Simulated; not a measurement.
Computed with DFT PBE, scalar-relativistic, plane waves, PAW. Settings: cutoff 420 eV, Γ-centred meshes spaced at most about 0.3 Å⁻¹, and about 0.25 Å⁻¹ or finer for metals (2π included), Gaussian smearing. No spin polarisation.

Each guess is relaxed in cell and atoms at zero pressure, on a coarse mesh first where it starts far from rest and then on a converged one. The steps can't lower the symmetry of the start, but it can rise. Energies are static (0 K, no zero-point motion).

Two unrelaxed guesses for SiB4W:

Guess 1.

```
Si B W
1.0
     3.42317    0.00000    0.00000
     0.00000    3.42317    0.00000
     0.00000    0.00000    5.62131
Si B W
1 4 1
Direct
  0.00000 0.00000 0.50000
  0.00000 0.00000 0.72163
  0.00000 0.00000 0.27837
  0.50000 0.50000 0.64512
  0.50000 0.50000 0.35488
  0.00000 0.00000 0.00000
```

Guess 2.

```
Si B W
1.0
     4.24929    0.00000    0.00000
    -2.12465    3.68000    0.00000
     0.00000    0.00000    4.24659
Si B W
1 4 1
Direct
  0.00000 0.00000 0.00000
  0.33333 0.66667 0.35695
  0.33333 0.66667 0.64305
  0.66667 0.33333 0.64305
  0.66667 0.33333 0.35695
  0.00000 0.00000 0.50000
```

Task: Which guess leads to the lower structure, and by how much?

Result: Guess 1 ends lower, by 135 meV/atom. Guess 1: P4/mmm at 11.0 Å³/atom → P4/mmm at 10.1 Å³/atom; Guess 2: P6/mmm at 11.1 Å³/atom → P6/mmm at 9.8 Å³/atom. Counting B or Si atoms around W (for each partner element, those within 1.25 times its shortest distance or 1.15 times the sum of covalent radii, where it is the nearest in units of that sum or under 1.3; a plus sign parts groups by distance over the sum of covalent radii), the end of guess 1 has W 10 and the end of guess 2 has W 2+12. The end of guess 1 holds B–B nets (shortest 1.98 Å); the end of guess 2 holds B–B pairs (shortest 1.78 Å). End of guess 1. Conventional cell: a = 2.635 Å, c = 8.709 Å. Around Si lie 2 B at 2.07 Å; around B on its first site lie 4 B at 1.98 Å, 1 Si at 2.07 Å and 1 W at 2.29 Å; W is surrounded by 2 B at 2.29 Å, 8 B at 2.47 Å and 4 W at 2.63 Å; 1 more site not described. End of guess 2. Conventional cell: a = 3.835 Å, c = 4.602 Å. Si is surrounded by 2 W at 2.30 Å and 12 B at 2.63 Å; around B lie 1 B at 1.78 Å, 3 B at 2.21 Å, 3 W at 2.39 Å and 3 Si at 2.63 Å; W has 2 Si at 2.30 Å and 12 B at 2.39 Å.

Ends held by symmetry can be saddle points. Neither end is the lowest form computed: that has space group P6/mmm (No. 191) and lies 0.66 eV/atom below the better end. Even the lowest of the cells shown lies +0.87 eV/atom against the elements. These runs have no spin–orbit coupling, which can matter for W.

Some types were kept out of the candidates beforehand, so the set may lack a known form.
